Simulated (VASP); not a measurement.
# Si7Ge (Amm2) in VASP: band structure with PBEsol

Aim: the band structure of Si7Ge with PBEsol.

All numbers are computed with VASP 6.6.1; they aren't measurements. Logs are shortened: lines on timing, memory, paths and dates and some standing lists are left out, and cuts for length are marked.

**1. The structure**

Symmetry: Amm2, No. 38, orthorhombic system. The conventional cell has a = 3.862 Å, b = 7.722 Å, c = 10.921 Å, α = 90.00°, β = 90.00°, γ = 90.00°. Ge (site symmetry mm2) has 4 Si at 2.38 to 2.39 Å as nearest neighbours. Si (site symmetry m) is surrounded by 4 Si at 2.35 to 2.37 Å. Si (site symmetry mm2) has 4 Si at 2.36 Å as nearest neighbours. Around Si (site symmetry mm2) lie 2 Si at 2.35 Å and 2 Ge at 2.38 Å. Si (site symmetry m) has 3 Si at 2.36 Å and 1 Ge at 2.39 Å as nearest neighbours. Si (site symmetry mm2) has 4 Si at 2.36 to 2.37 Å as nearest neighbours.

The cell was built by a generator and needn't be a form met in nature.

**2. Band structure, PBEsol**

Contents of INCAR:

```
PREC     = Accurate       # precision mode
ENCUT    = 520            # plane-wave cutoff, eV
EDIFF    = 1E-6           # SCF threshold, eV
ISMEAR   = 0              # smearing method
SIGMA    = 0.03           # smearing width, eV
LREAL    = False          # projectors in reciprocal space
LASPH    = True           # aspherical terms in the spheres
NELM     = 80             # most SCF steps
ALGO     = Normal         # electronic algorithm
ISIF     = 2              # what is computed and relaxed
LWAVE    = False          # write WAVECAR
LCHARG   = False          # write CHGCAR
GGA      = PS             # functional
NBANDS   = 56             # bands
ICORELEVEL= 1            
LUSENCCL = False
```

Contents of KPOINTS:

```
Automatic mesh
0
Gamma
  6 6 6
```

Contents of POSCAR:

```
Si7Ge                                   
1.0
    0.0002504747      5.4607598146      5.4602545778
    5.4607598146      0.0002504747      5.4602545778
    5.4610102894      5.4610102894      0.0000000000
  Ge              Si            
     2    14
Direct
     0.3749998745717042    0.3749998745717042    0.3750001254282958
     0.3749998745717042    0.3749998745717042    0.8750001254282957
     0.3749861156824577    0.8749864105158890    0.3750137369008267
     0.3749861156824577    0.8749864105158890    0.8750137369008266
     0.8749864105158890    0.3749861156824577    0.3750137369008267
     0.8749864105158890    0.3749861156824577    0.8750137369008266
     0.8750022234397814    0.8750022234397814    0.3749977765602186
     0.8750022234397814    0.8750022234397814    0.8749977765602186
     0.2473570450945948    0.2473570450945948    0.2526429549054052
     0.2473570450945948    0.2473570450945948    0.7526429549054051
     0.2485314386168493    0.7540285871918172    0.2487199870956632
     0.2485314386168493    0.7540285871918172    0.7487199870956632
     0.7540285871918172    0.2485314386168493    0.2487199870956632
     0.7540285871918172    0.2485314386168493    0.7487199870956632
     0.7501083048868993    0.7501083048868993    0.2498916951131007
     0.7501083048868993    0.7501083048868993    0.7498916951131007
```

Contents of KPOINTS_OPT:

```
explicit points
6
Reciprocal
 0.0000000000  0.0000000000  0.0000000000 1
 0.3750000000  0.3750000000  0.7500000000 1
 0.5000000000  0.5000000000  0.5000000000 1
 0.6250000000  0.2500000000  0.6250000000 1
 0.5000000000  0.2500000000  0.7500000000 1
 0.5000000000  0.0000000000  0.5000000000 1
```

Potentials or basis: VASP PAW PBE potentials, release 64 (Ge_d, Si).

Launch:

```
$ cat potpaw_PBE.64/Ge_d/POTCAR potpaw_PBE.64/Si/POTCAR > POTCAR
$ mpirun -np 1 vasp_std > vasp.out
```

OUTCAR:

```text
PREC = Accurate
   ENCUT = 520
   EDIFF = 1E-6
   ISMEAR = 0
   LREAL = False
   LASPH = True
   NELM = 80
   ISIF = 2
   GGA = PS

 ion  position               nearest neighbor table
   1  0.375  0.375  0.375-   9 2.38  10 2.38  11 2.39  13 2.39
   2  0.375  0.375  0.875-  10 2.38   9 2.38  12 2.39  14 2.39
   3  0.375  0.875  0.375-   9 2.35  11 2.36  12 2.36  15 2.37
   4  0.375  0.875  0.875-  10 2.35  12 2.36  11 2.36  16 2.37
   5  0.875  0.375  0.375-   9 2.35  13 2.36  14 2.36  15 2.37
   6  0.875  0.375  0.875-  10 2.35  14 2.36  13 2.36  16 2.37
[... 8 lines left out ...]
  15  0.750  0.750  0.250-   7 2.36   8 2.36   3 2.37   5 2.37
  16  0.750  0.750  0.750-   8 2.36   7 2.36   4 2.37   6 2.37

  LATTYP: Found a body centered orthorhombic cell.
 ALAT       =     7.7223263660
 B/A-ratio  =     1.0000917404
 C/A-ratio  =     1.4141475817

  Lattice vectors:

 A1 = (   5.4607598147,   0.0002504748,  -5.4602545778)
 A2 = (  -5.4607598146,  -0.0002504747,  -5.4602545778)
 A3 = (   0.0002504747,   5.4607598146,   5.4602545778)

Analysis of symmetry for initial positions (statically):
=====================================================================
 Subroutine PRICEL returns following result:

  LATTYP: Found a base centered orthorhombic cell.
 ALAT       =     7.7223263660
 B/A-ratio  =     1.4141475817
 C/A-ratio  =     0.5000458702

  Lattice vectors:

 A1 = (  -2.7302546699,   2.7302546700,  -5.4602545778)
 A2 = (  -2.7302546700,   2.7302546699,   5.4602545778)
 A3 = (   2.7305051447,   2.7305051447,   0.0000000000)

   2 primitive cells build up your supercell.

 Routine SETGRP: Setting up the symmetry group for a
 body centered orthorhombic supercell.

 Subroutine GETGRP returns: Found  4 space group operations
 (whereof  4 operations were pure point group operations)
 out of a pool of  8 trial point group operations.

The static configuration has the point symmetry C_2v.

Analysis of symmetry for dynamics (positions and initial velocities):
=====================================================================
 Subroutine PRICEL returns following result:

  LATTYP: Found a base centered orthorhombic cell.
 ALAT       =     7.7223263660
[... 150 lines left out ...]
     AMIX_MAG =   1.60;   BMIX_MAG =  1.00
  volume/ion in A,a.u.               =      20.35       137.35
  Fermi-wavevector in a.u.,A,eV,Ry     =   1.042121  1.969324 14.776154  1.086017
  Thomas-Fermi vector in A             =   2.176772
   LORBIT       =      0    0 simple, 1 ext, 2 COOP (PROOUT), +10 PAW based schemes
   GGA     = PS    functional components
   LHFCALC =     F    Hartree Fock is set to
   AEXX    =    0.0000 exact exchange contribution
   IVDW    =     0    specifies the selected vdW correction
   LEPSILON=     F    determine dielectric tensor
   LRPA    =     F    only Hartree local field effects (RPA)
 non-spin polarized calculation
 Gauss-broadening in eV      SIGMA  =   0.03
  energy-cutoff  :      520.00
  volume of cell :      325.65
 maximum number of plane-waves:      8801
 NGX is ok and might be reduce to    60
   NGX = 29   NGY = 29   NGZ = 29

 number of electron      83.9999977 magnetization

 Free energy of the ion-electron system (eV)
  ---------------------------------------------------
  ext. energy  EPLUGINS =         0.00000000
  ---------------------------------------------------
  free energy    TOTEN  =       -90.25123543 eV

  energy without entropy =      -90.25123543  energy(sigma->0) =      -90.25123543

 the core state eigenenergies are
   1-  1s -10948.9064  2s  -1360.7574  2p  -1187.6168  3s   -157.6033  3p   -104.7301

   2-  1s -10948.9064  2s  -1360.7574  2p  -1187.6168  3s   -157.6033  3p   -104.7301

   3-  1s  -1774.1616  2s   -128.1643  2p    -84.1886
   4-  1s  -1774.1616  2s   -128.1643  2p    -84.1886
   5-  1s  -1774.1616  2s   -128.1643  2p    -84.1886
   6-  1s  -1774.1616  2s   -128.1643  2p    -84.1886
   7-  1s  -1774.1946  2s   -128.1904  2p    -84.2151
   8-  1s  -1774.1946  2s   -128.1904  2p    -84.2151
   9-  1s  -1774.2340  2s   -128.2214  2p    -84.2468
  10-  1s  -1774.2340  2s   -128.2214  2p    -84.2468
  11-  1s  -1774.2401  2s   -128.2257  2p    -84.2512
  12-  1s  -1774.2401  2s   -128.2257  2p    -84.2512
  13-  1s  -1774.2401  2s   -128.2257  2p    -84.2512
  14-  1s  -1774.2401  2s   -128.2257  2p    -84.2512
  15-  1s  -1774.2471  2s   -128.2308  2p    -84.2563
  16-  1s  -1774.2471  2s   -128.2308  2p    -84.2563

 E-fermi :   5.8049     XC(G=0):  -9.6352

 val. band max:        5.6723803448   @ k =   0.0000   0.0000   0.0000
 cond. band min:       6.0436792029   @ k =   0.0000   0.0000   0.0000
 fundamental gap:      0.3712988581
 Fermi energy:         5.8048762163

 k-point     1 :       0.0000    0.0000    0.0000
  band No.  band energies     occupation
      1     -18.4528      2.00000
      2     -18.4504      2.00000
      3     -18.4485      2.00000
      4     -18.4482      2.00000
      5     -18.4458      2.00000
      6     -18.4442      2.00000
[... 1357 lines left out ...]
     53       9.1916      0.00000
     54       9.4101      0.00000

 [... further k-points ...]

 [bands above 54 left out]

------------------------ aborting loop because EDIFF is reached ----------------------------------------

  FORCE on cell =-STRESS in cart. coord.  units (eV):
  Direction    XX          YY          ZZ          XY          YZ          ZX
  --------------------------------------------------------------------------------------
  -------------------------------------------------------------------------------------
  Total        0.0296678      0.0296678      0.0287904      0.0026573     -0.0000000     -0.0000000
  in kB        0.1459646      0.1459646      0.1416475      0.0130740     -0.0000000     -0.0000000
  external PRESSURE =       0.1445256 kB  Pullay stress =       0.0000000 kB

 VOLUME and BASIS-vectors are now :
 -----------------------------------------------------------------------------
  energy-cutoff  :      520.00
  volume of cell :      325.65
      direct lattice vectors                 reciprocal lattice vectors
     0.000250475  5.460759815  5.460254578    -0.091566550  0.091566550  0.091570822
     5.460759815  0.000250475  5.460254578     0.091566550 -0.091566550  0.091570822
     5.461010289  5.461010289  0.000000000     0.091558150  0.091558150 -0.091570822

 POSITION                                       TOTAL-FORCE (eV/Angst)
 -----------------------------------------------------------------------------------
      4.09576      4.09576      4.09519        -0.000000     -0.000000      0.001710
      6.82626      6.82626      4.09519        -0.000000     -0.000000      0.001710
      6.82614      4.09588      6.82517        -0.001452      0.001452      0.000119
      9.55664      6.82639      6.82517        -0.001452      0.001452      0.000119
      4.09588      6.82614      6.82517         0.001452     -0.001452      0.000119
      6.82639      9.55664      6.82517         0.001452     -0.001452      0.000119
[... 8 lines left out ...]
      5.46101      5.46101      8.19156        -0.000000     -0.000000      0.001132
      8.19152      8.19152      8.19156        -0.000000     -0.000000      0.001132
 -----------------------------------------------------------------------------------
    total drift:                               -0.000001     -0.000001     -0.000219

  FREE ENERGIE OF THE ION-ELECTRON SYSTEM (eV)
  ---------------------------------------------------
  free  energy   TOTEN  =       -90.2512354337 eV

  energy  without entropy=      -90.2512354337  energy(sigma->0) =      -90.25123543
```

stdout:

```text
Offloading initialized ...    1 GPUs detected
 POSCAR found type information on POSCAR GeSi
 POSCAR found :  2 types and      16 ions
 scaLAPACK will be used selectively (only on CPU)
 -----------------------------------------------------------------------------
|                                                                             |
|                                                                             |
|     You enforced a specific xc type in the INCAR file but a different       |
|     I HOPE YOU KNOW WHAT YOU ARE DOING!                                     |
|                                                                             |
 -----------------------------------------------------------------------------

 LDA part: xc-table for (Slater+PW92), standard interpolation
 POSCAR, INCAR and KPOINTS ok, starting setup
 FFT: planning ... GRIDC
 FFT: planning ... GRID_SOFT
 FFT: planning ... GRID
 WAVECAR not read
 entering main loop
 Start KPOINTS_OPT (optional k-point list driver)
k-point batch [1-6\6]
```

It took 8.4 min on 1 × NVIDIA H100 80GB with 1 thread of AMD EPYC 7R13 (Zen 3), shared host; peak memory 2.2 GiB.

Results:

* Free energy: -90.2512 eV
* Pressure: 0.0 GPa
* Band gap on the k mesh: 0.37 eV
* Band gap along the path: 0.37 eV

Forces in eV/Å, atoms in the order of the input:
```
Ge   0.000  0.000  0.002
Ge   0.000  0.000  0.002
Si  -0.001  0.001  0.000
Si  -0.001  0.001  0.000
Si   0.001 -0.001  0.000
Si   0.001 -0.001  0.000
Si   0.000  0.000 -0.001
Si   0.000  0.000 -0.001
Si   0.000  0.000  0.001
Si   0.000  0.000  0.001
Si   0.000  0.000 -0.001
Si   0.000  0.000 -0.001
Si   0.000  0.000 -0.001
Si   0.000  0.000 -0.001
Si   0.000  0.000  0.001
Si   0.000  0.000  0.001
```

Core levels (eV, on the scale of the bands):
| atom | levels |
| --- | --- |
| 1 Ge | 1s -10948.9, 2s -1360.8, 2p -1187.6, 3s -157.6, 3p -104.7 |
| 2 Ge | 1s -10948.9, 2s -1360.8, 2p -1187.6, 3s -157.6, 3p -104.7 |
| 3 Si | 1s -1774.2, 2s -128.2, 2p -84.2 |
| 4 Si | 1s -1774.2, 2s -128.2, 2p -84.2 |
| 5 Si | 1s -1774.2, 2s -128.2, 2p -84.2 |
| 6 Si | 1s -1774.2, 2s -128.2, 2p -84.2 |

Caveat: the PAW data sets were made with another functional, which shifts forces and pressure a little. As with any semilocal functional, this PBEsol gap is likely too small.
